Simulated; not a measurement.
All numbers below come from DFT PBE, scalar-relativistic, plane waves, PAW. All cells share a 420 eV cutoff and Γ-centred k meshes spaced about 0.3 Å⁻¹ or finer (0.25 for metals, 2π included). No spin polarisation.

All energies are static (0 K, no zero-point motion).

Two forms of ZrNbTe3 were relaxed alike.

A.

```
Zr Nb Te
1.0
     7.21547    0.00000    0.00000
     0.00000    3.75801    0.00000
    -2.64584    0.00000    9.70302
Zr Nb Te
2 2 6
Cartesian
  4.2660 0.9395 4.8590
  0.3036 2.8185 4.8440
  4.0549 0.9395 1.2126
  0.5147 2.8185 8.4904
  1.5704 0.9395 0.0901
  2.9992 2.8185 9.6129
  2.8210 2.8185 3.1013
  1.7486 0.9395 6.6017
  -0.7955 0.9395 2.9469
  5.3651 2.8185 6.7561
```

B.

```
Zr Nb Te
1.0
     3.75614    0.00000    0.00000
    -1.87807    3.25291    0.00000
     0.00000    0.00000   11.08229
Zr Nb Te
1 1 3
Direct
  0.00000 0.00000 0.52613
  0.66667 0.33333 0.17034
  0.33333 0.66667 0.33640
  0.66667 0.33333 0.69444
  0.33333 0.66667 0.00769
```

**Question.** Which is lower in energy, and by how much?

**Answer.** A is lower, by 157 meV/atom. A has space group P2_1/m (No. 11), 26.3 Å³/atom and no gap on its mesh; B has space group P3m1 (No. 156), 27.1 Å³/atom and no gap. In A, around Zr lie 6 Te at 2.88–3.06 Å and 1 Nb at 3.65 Å; around Nb lie 6 Te at 2.73–2.94 Å, 2 Nb at 3.20 Å and 1 Zr at 3.65 Å; around Te on its first site lie 3 Nb at 2.73–2.79 Å; 2 more sites not described. In B, around Zr lie 6 Te at 2.86–3.02 Å; Nb is surrounded by 6 Te at 2.82–2.84 Å; around Te on its first site lie 3 Nb at 2.84 Å and 3 Zr at 3.02 Å; 2 more sites not described. Both come from trial cells of a structure search.

No dispersion correction is applied, so the spacing and binding between layers, chains or molecules are poorly described (P3m1), and this can change margins and order among such cells. These runs have no spin–orbit coupling, which can matter for Te. Trial moments fell under 0.15 μB along the way in P2_1/m and P3m1; another start might hold them. With atoms moved at random, A came back. B had no clear such test and can be a saddle point.

Wall-clock times, where recorded: PBE single point (2 runs, 5 to 10 atoms), 16 to 46 s each on one thread; PBE cell relaxation (2 runs, 5 to 10 atoms), 97 s to 3.5 min each on one thread; PBE phonon run, 21 min on 3 threads. They ran on Intel Xeon 6975P-C (Granite Rapids). Launch command of the longest: `dft run input.yaml --threads 3 --pin off --max-ram 7680MiB --backend cpu --events-out ev --progress --plain --runs-dir out`. The times give a sense of scale, and aren't a controlled comparison. The hosts were shared with other jobs. The program was a development build.
